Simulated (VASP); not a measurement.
# Cr in VASP: work function with PBEsol

Aim: the work function of Cr with PBEsol.

All numbers are computed with VASP 6.6.1; they aren't measurements. Logs are shortened: lines on timing, memory, paths and dates and some standing lists are left out, and cuts for length are marked.

**1. The structure**

The cell holds a slab with vacuum, 16 atoms: a = 4.004 Å, b = 5.663 Å, c = 30.438 Å, α = 90.00°, β = 90.00°, γ = 90.00°.

The cell was built by a generator and needn't be a form met in nature.

**2. Work function, PBEsol**

Contents of INCAR:

```
ALGO = Fast
DIPOL = 0.5 0.5 0.500
EDIFF = 1E-6
ENCUT = 520
GGA = PS
IDIPOL = 3
ISIF = 2
ISMEAR = 1
KPAR = 4
LASPH = True
LCHARG = True
LDIPOL = True
LREAL = False
LVACPOTAV = True
LVHAR = True
LWAVE = False
NELM = 150
PREC = Accurate
SIGMA = 0.1
```

Contents of KPOINTS:

```
k-points
0
Gamma
  8 6 1
```

Contents of POSCAR:

```
Cr                                      
1.0
    4.0044022200      0.0000000000      0.0000000000
    0.0000000000      5.6630800000      0.0000000000
    0.0000000000      0.0000000000     30.4381388300
  Cr            
    16
Direct
     0.0000000000000000    0.7500000000000000    0.4047394326913161
     0.5000000000000000    0.5000000000000000    0.4047394326913161
     0.0000000000000000    0.2500000000000000    0.4047394326913161
     0.5000000000000000    0.0000000000000000    0.4047394326913161
     0.0000000000000000    0.5000000000000000    0.4672126529595280
     0.5000000000000000    0.2500000000000000    0.4672126529595280
     1.0000000000000000    1.0000000000000000    0.4672126529595280
     0.5000000000000000    0.7500000000000000    0.4672126529595280
     0.0000000000000000    0.2500000000000000    0.5327873470404721
     0.5000000000000000    1.0000000000000000    0.5327873470404721
     1.0000000000000000    0.7500000000000000    0.5327873470404721
     0.5000000000000000    0.5000000000000000    0.5327873470404721
     1.0000000000000000    1.0000000000000000    0.5952605673086840
     0.5000000000000000    0.7500000000000000    0.5952605673086840
     0.0000000000000000    0.5000000000000000    0.5952605673086840
     0.5000000000000000    0.2500000000000000    0.5952605673086840
```

Potentials or basis: VASP PAW PBE potentials, release 64 (Cr_pv).

Launch:

```sh
$ cat potpaw_PBE.64/Cr_pv/POTCAR > POTCAR
$ mpirun -np 4 vasp_std > vasp.out
```

OUTCAR:

```text
EDIFF = 1E-6
   ENCUT = 520
   GGA = PS
   ISIF = 2
   ISMEAR = 1
   LASPH = True
   LREAL = False
   NELM = 150
   PREC = Accurate

 ion  position               nearest neighbor table
   1  0.000  0.750  0.405-   5 2.37   7 2.37   2 2.45   4 2.45   2 2.45   4 2.45   8 2.76   8 2.76
                             3 2.83   3 2.83
   2  0.500  0.500  0.405-   6 2.37   8 2.37   1 2.45   3 2.45   1 2.45   3 2.45   5 2.76   5 2.76
                             4 2.83   4 2.83
   3  0.000  0.250  0.405-   5 2.37   7 2.37   2 2.45   4 2.45   2 2.45   4 2.45   6 2.76   6 2.76
                             1 2.83   1 2.83
   4  0.500  0.000  0.405-   6 2.37   8 2.37   1 2.45   3 2.45   1 2.45   3 2.45   7 2.76   7 2.76
                             2 2.83   2 2.83
   5  0.000  0.500  0.467-   1 2.37   3 2.37   9 2.45  11 2.45   6 2.45   8 2.45   6 2.45   8 2.45
                             2 2.76   2 2.76  12 2.83  12 2.83   7 2.83   7 2.83
   6  0.500  0.250  0.467-   2 2.37   4 2.37  10 2.45  12 2.45   5 2.45   7 2.45   5 2.45   7 2.45
                             3 2.76   3 2.76   9 2.83   9 2.83   8 2.83   8 2.83
   7  0.000  0.000  0.467-   1 2.37   3 2.37   9 2.45  11 2.45   6 2.45   8 2.45   6 2.45   8 2.45
                             4 2.76   4 2.76  10 2.83  10 2.83   5 2.83   5 2.83
   8  0.500  0.750  0.467-   2 2.37   4 2.37  10 2.45  12 2.45   5 2.45   7 2.45   5 2.45   7 2.45
                             1 2.76   1 2.76  11 2.83  11 2.83   6 2.83   6 2.83
   9  0.000  0.250  0.533-  13 2.37  15 2.37   5 2.45   7 2.45  10 2.45  12 2.45  10 2.45  12 2.45
                            16 2.76  16 2.76   6 2.83   6 2.83  11 2.83  11 2.83
  10  0.500  0.000  0.533-  14 2.37  16 2.37   6 2.45   8 2.45   9 2.45  11 2.45   9 2.45  11 2.45
                            13 2.76  13 2.76   7 2.83   7 2.83  12 2.83  12 2.83
  11  0.000  0.750  0.533-  13 2.37  15 2.37   5 2.45   7 2.45  10 2.45  12 2.45  10 2.45  12 2.45
                            14 2.76  14 2.76   8 2.83   8 2.83   9 2.83   9 2.83
  12  0.500  0.500  0.533-  14 2.37  16 2.37   6 2.45   8 2.45   9 2.45  11 2.45   9 2.45  11 2.45
                            15 2.76  15 2.76   5 2.83   5 2.83  10 2.83  10 2.83
  13  0.000  0.000  0.595-   9 2.37  11 2.37  14 2.45  16 2.45  14 2.45  16 2.45  10 2.76  10 2.76
                            15 2.83  15 2.83
  14  0.500  0.750  0.595-  10 2.37  12 2.37  13 2.45  15 2.45  13 2.45  15 2.45  11 2.76  11 2.76
                            16 2.83  16 2.83
  15  0.000  0.500  0.595-   9 2.37  11 2.37  14 2.45  16 2.45  14 2.45  16 2.45  12 2.76  12 2.76
                            13 2.83  13 2.83
  16  0.500  0.250  0.595-  10 2.37  12 2.37  13 2.45  15 2.45  13 2.45  15 2.45   9 2.76   9 2.76
                            14 2.83  14 2.83

  LATTYP: Found a simple orthorhombic cell.
 ALAT       =     4.0044022200
 B/A-ratio  =     1.4142135802
 C/A-ratio  =     7.6011692027

  Lattice vectors:

 A1 = (   4.0044022200,   0.0000000000,   0.0000000000)
 A2 = (   0.0000000000,   5.6630800000,   0.0000000000)
 A3 = (   0.0000000000,   0.0000000000,  30.4381388300)

Analysis of symmetry for initial positions (statically):
=====================================================================
 Subroutine PRICEL returns following result:

  LATTYP: Found a base centered orthorhombic cell.
 ALAT       =     2.8315400000
 B/A-ratio  =     1.4142135446
 C/A-ratio  =    10.7496764411

  Lattice vectors:

 A1 = (  -2.0022011100,  -1.4157700000,   0.0000000000)
 A2 = (   2.0022011100,  -1.4157700000,   0.0000000000)
 A3 = (   0.0000000000,   0.0000000000,  30.4381388300)

   4 primitive cells build up your supercell.

 Routine SETGRP: Setting up the symmetry group for a
 simple orthorhombic supercell.

 Subroutine GETGRP returns: Found  8 space group operations
 (whereof  4 operations were pure point group operations)
 out of a pool of  8 trial point group operations.

The static configuration has the point symmetry C_2v.
 The point group associated with its full space group is D_2h.

Analysis of symmetry for dynamics (positions and initial velocities):
=====================================================================
 Subroutine PRICEL returns following result:

  LATTYP: Found a base centered orthorhombic cell.
 ALAT       =     2.8315400000
 B/A-ratio  =     1.4142135446
 C/A-ratio  =    10.7496764411

  Lattice vectors:

 A1 = (  -2.0022011100,  -1.4157700000,   0.0000000000)
 A2 = (   2.0022011100,  -1.4157700000,   0.0000000000)
 A3 = (   0.0000000000,   0.0000000000,  30.4381388300)

   4 primitive cells build up your supercell.

 Routine SETGRP: Setting up the symmetry group for a
 simple orthorhombic supercell.

 Subroutine GETGRP returns: Found  8 space group operations
 (whereof  4 operations were pure point group operations)
 out of a pool of  8 trial point group operations.

The dynamic configuration has the point symmetry C_2v.
 The point group associated with its full space group is D_2h.

 Subroutine INISYM returns: Found  8 space group operations
 (whereof  4 operations are pure point group operations),
 and found     4 'primitive' translations

----------------------------------------------------------------------------------------

                                     Primitive cell

  volume of cell :     172.5633

  direct lattice vectors                    reciprocal lattice vectors
    -2.002201110 -1.415770000  0.000000000    -0.249725164 -0.353164709  0.000000000
     2.002201110 -1.415770000  0.000000000     0.249725164 -0.353164709  0.000000000
     0.000000000  0.000000000 30.438138830     0.000000000  0.000000000  0.032853520

  length of vectors
     2.452185551  2.452185551 30.438138830     0.432536668  0.432536668  0.032853520

  position of ions in fractional coordinates (direct lattice)
     0.500000000  0.500000000  0.404739433
     0.000000000  0.000000000  0.467212653
     0.500000000  0.500000000  0.532787347
     0.000000000  0.000000000  0.595260567

  ion indices of the primitive-cell ions
   primitive index   ion index
                 1           1
                 2           5
                 3          11
                 4          13

----------------------------------------------------------------------------------------

 KPOINTS: k-points

Automatic generation of k-mesh.
 Grid dimensions read from file:
 generate k-points for:    8    6    1

 Generating k-lattice:

  Cartesian coordinates                     Fractional coordinates (reciprocal lattice)
     0.031215645  0.000000000  0.000000000     0.125000000  0.000000000  0.000000000
     0.000000000  0.029430392  0.000000000     0.000000000  0.166666667  0.000000000
     0.000000000  0.000000000  0.032853520     0.000000000  0.000000000  1.000000000

  Length of vectors
     0.031215645  0.029430392  0.032853520

  Shift w.r.t. Gamma in fractional coordinates (k-lattice)
     0.000000000  0.000000000  0.000000000

 Subroutine IBZKPT returns following result:
 ===========================================

 Found     20 irreducible k-points:

 Following reciprocal coordinates:
            Coordinates               Weight
  0.000000  0.000000  0.000000      1.000000
  0.125000  0.000000  0.000000      2.000000
  0.250000  0.000000  0.000000      2.000000
  0.375000  0.000000  0.000000      2.000000
  0.500000  0.000000  0.000000      1.000000
  0.000000  0.166667  0.000000      2.000000
[... 12 lines left out ...]
  0.375000  0.500000  0.000000      2.000000
  0.500000  0.500000  0.000000      1.000000
   k-points           NKPTS =     20   k-points in BZ     NKDIM =     20   number of bands    NBANDS=    115
   number of dos      NEDOS =    301   number of ions     NIONS =     16
   total plane-waves  NPLWV = 302400
   dimension x,y,z NGX =    30 NGY =   42 NGZ =  240
   dimension x,y,z NGXF=    60 NGYF=   84 NGZF=  480
   ions per type =              16
   NGX,Y,Z   is equivalent  to a cutoff of  12.45, 12.33, 13.11 a.u.
   NGXF,Y,Z  is equivalent  to a cutoff of  24.91, 24.66, 26.22 a.u.
 SYSTEM =  unknown system
   PREC   = accura    normal or accurate (medium, high low for compatibility)
   ISTART =      0    job   : 0-new  1-cont  2-samecut
   ICHARG =      2    charge: 1-file 2-atom 10-const
   ISPIN  =      1    spin polarized calculation?
   LNONCOLLINEAR =      F non collinear calculations
   LSORBIT =      F    spin-orbit coupling
   LASPH  =      T    aspherical Exc in radial PAW
   ENCUT  =  520.0 eV  38.22 Ry    6.18 a.u.   7.45 10.53 56.59*2*pi/ulx,y,z
   NELM   =    150;   NELMIN=  2; NELMDL= -5     # of ELM steps
   EDIFF  = 0.1E-05   stopping-criterion for ELM
   LREAL  =      F    real-space projection
   EDIFFG = 0.1E-04   stopping-criterion for IOM
   NSW    =      0    number of steps for IOM
   IBRION =     -1    ionic relax: 0-MD 1-quasi-New 2-CG
   NFREE  =      0    steps in history (QN), initial steepest desc. (CG)
   ISIF   =      2    stress and relaxation
   ISYM   =      2    0-nonsym 1-usesym 2-fastsym
   POTIM  = 0.5000    time-step for ionic-motion
   TEBEG  =    0.0;   TEEND  =   0.0 temperature during run
   PSTRESS=    0.0 pullay stress
   NELECT =     192.0000    total number of electrons
   NUPDOWN=      -1.0000    fix difference up-down
   EMIN   =  10.00;   EMAX   =-10.00  energy-range for DOS
   EFERMI =   0.00;   METHOD = LEGACY
   ISMEAR =     1;   SIGMA  =   0.10  broadening in eV -4-tet -1-fermi 0-gaus
   EFERMI_NEDOS =   21; number of points for ismear=-14 and -15
   IALGO  =     68    algorithm
   IMIX   =      4    mixing-type and parameters
     AMIX     =   0.40;   BMIX     =  1.00
     AMIX_MAG =   1.60;   BMIX_MAG =  1.00
  volume/ion in A,a.u.               =      43.14       291.13
  Fermi-wavevector in a.u.,A,eV,Ry     =   1.068659  2.019472 15.538285  1.142032
  Thomas-Fermi vector in A             =   2.204314
   LORBIT       =      0    0 simple, 1 ext, 2 COOP (PROOUT), +10 PAW based schemes
   GGA     = PS    functional components
   LHFCALC =     F    Hartree Fock is set to
   AEXX    =    0.0000 exact exchange contribution
   IVDW    =     0    specifies the selected vdW correction
   LEPSILON=     F    determine dielectric tensor
   LRPA    =     F    only Hartree local field effects (RPA)
 non-spin polarized calculation
 RMM-DIIS sequential band-by-band and
 Methfessel and Paxton  Order N= 1 SIGMA  =   0.10
  energy-cutoff  :      520.00
  volume of cell :      690.25
 maximum number of plane-waves:     18667
 NGX is ok and might be reduce to    30
   NGX = 15   NGY = 21   NGZ =113

 number of electron     192.0000005 magnetization

 dipolmoment           0.000000      0.000000     -0.000000 electrons x Angstroem

 Free energy of the ion-electron system (eV)
  ---------------------------------------------------
  ext. energy  EPLUGINS =         0.00000000
  ---------------------------------------------------
  free energy    TOTEN  =      -153.64853515 eV

  energy without entropy =     -153.65120854  energy(sigma->0) =     -153.64942628

 E-fermi :  -0.6435     XC(G=0):  -4.3409

 val. band max:       -0.6499777007   @ k =   0.0000   0.3333   0.0000
 cond. band min:      -0.6416503237   @ k =   0.2500   0.0000   0.0000
 fundamental gap:      0.0083273770
 Fermi energy:        -0.6435023810

 k-point     1 :       0.0000    0.0000    0.0000
  band No.  band energies     occupation
      1     -44.2231      2.00000
      2     -44.1693      2.00000
      3     -44.0802      2.00000
      4     -44.0364      2.00000
      5     -44.0364      2.00000
      6     -44.0229      2.00000
[... 100 lines left out ...]
    107       0.2235     -0.00000
    108       0.4421     -0.00000
[... 2107 lines left out ...]
    107       0.1439     -0.00000
    108       0.1440     -0.00000
 [bands above 108 left out]

------------------------ aborting loop because EDIFF is reached ----------------------------------------

  FORCE on cell =-STRESS in cart. coord.  units (eV):
  Direction    XX          YY          ZZ          XY          YZ          ZX
  --------------------------------------------------------------------------------------
  -------------------------------------------------------------------------------------
  Total      -10.3750248    -15.7300907     -0.0209378      0.0000000      0.0000000      0.0000000
  in kB      -24.0819275    -36.5118068     -0.0485998      0.0000000      0.0000000      0.0000000
  external PRESSURE =     -20.2141113 kB  Pullay stress =       0.0000000 kB

 VOLUME and BASIS-vectors are now :
 -----------------------------------------------------------------------------
  energy-cutoff  :      520.00
  volume of cell :      690.25
      direct lattice vectors                 reciprocal lattice vectors
     4.004402220  0.000000000  0.000000000     0.249725164  0.000000000  0.000000000
     0.000000000  5.663080000  0.000000000     0.000000000  0.176582354  0.000000000
     0.000000000  0.000000000 30.438138830     0.000000000  0.000000000  0.032853520

 POSITION                                       TOTAL-FORCE (eV/Angst)
 -----------------------------------------------------------------------------------
      0.00000      4.24731     12.31952        -0.000000      0.000000     -0.003908
      2.00220      2.83154     12.31952        -0.000000      0.000000     -0.003908
      0.00000      1.41577     12.31952         0.000000      0.000000     -0.003908
      2.00220      0.00000     12.31952         0.000000      0.000000     -0.003908
      0.00000      2.83154     14.22108         0.000000     -0.000000      0.007739
      2.00220      1.41577     14.22108        -0.000000     -0.000000      0.007739
[... 8 lines left out ...]
      0.00000      2.83154     18.11862         0.000000     -0.000000      0.003908
      2.00220      1.41577     18.11862         0.000000     -0.000000      0.003908
 -----------------------------------------------------------------------------------
    total drift:                                0.000000      0.000000      0.000000

  FREE ENERGIE OF THE ION-ELECTRON SYSTEM (eV)
  ---------------------------------------------------
  free  energy   TOTEN  =      -153.6485351540 eV

  energy  without entropy=     -153.6512085406  energy(sigma->0) =     -153.64942628

 vacuum level on the upper side and lower side of the slab         4.316         4.316
```

Run time: 24 min. Hardware: 4 MPI ranks of Intel Xeon Platinum 8488C (Sapphire Rapids), shared host; peak memory 1.4 GiB.

What came out:

```yaml
Free_energy: -153.6485 eV
Largest_force: 0.008 eV/Å
Band_gap_on_the_k_mesh: none (metal or under the smearing width)
Work_function_of_the_upper_face: 4.96 eV
Work_function_of_the_lower_face: 4.96 eV
```

Forces on the atoms (eV/Å):
```
Cr   0.000  0.000 -0.004
Cr   0.000  0.000 -0.004
Cr   0.000  0.000 -0.004
Cr   0.000  0.000 -0.004
Cr   0.000  0.000  0.008
Cr   0.000  0.000  0.008
Cr   0.000  0.000  0.008
Cr   0.000  0.000  0.008
Cr   0.000  0.000 -0.008
Cr   0.000  0.000 -0.008
Cr   0.000  0.000 -0.008
Cr   0.000  0.000 -0.008
Cr   0.000  0.000  0.004
Cr   0.000  0.000  0.004
Cr   0.000  0.000  0.004
Cr   0.000  0.000  0.004
```

Levels at points of the mesh, in eV from the Fermi level:
| k point | band 94 | band 95 | band 96 | band 97 | band 98 | band 99 |
| --- | --- | --- | --- | --- | --- | --- |
| (0.00, 0.00, 0.00) | -0.57 | -0.57 | -0.01 | 0.14 | 0.38 | 0.38 |
| (0.50, 0.00, 0.00) | -0.20 | 0.04 | 0.04 | 0.20 | 0.20 | 0.38 |
| (0.00, 0.50, 0.00) | -0.27 | -0.04 | -0.04 | 0.16 | 0.16 | 0.33 |
| (0.50, 0.50, 0.00) | -0.98 | -0.98 | -0.98 | 0.54 | 0.54 | 0.54 |

Caveat: the PAW data sets were made with another functional, which shifts forces and pressure a little; the run has no spin polarisation.
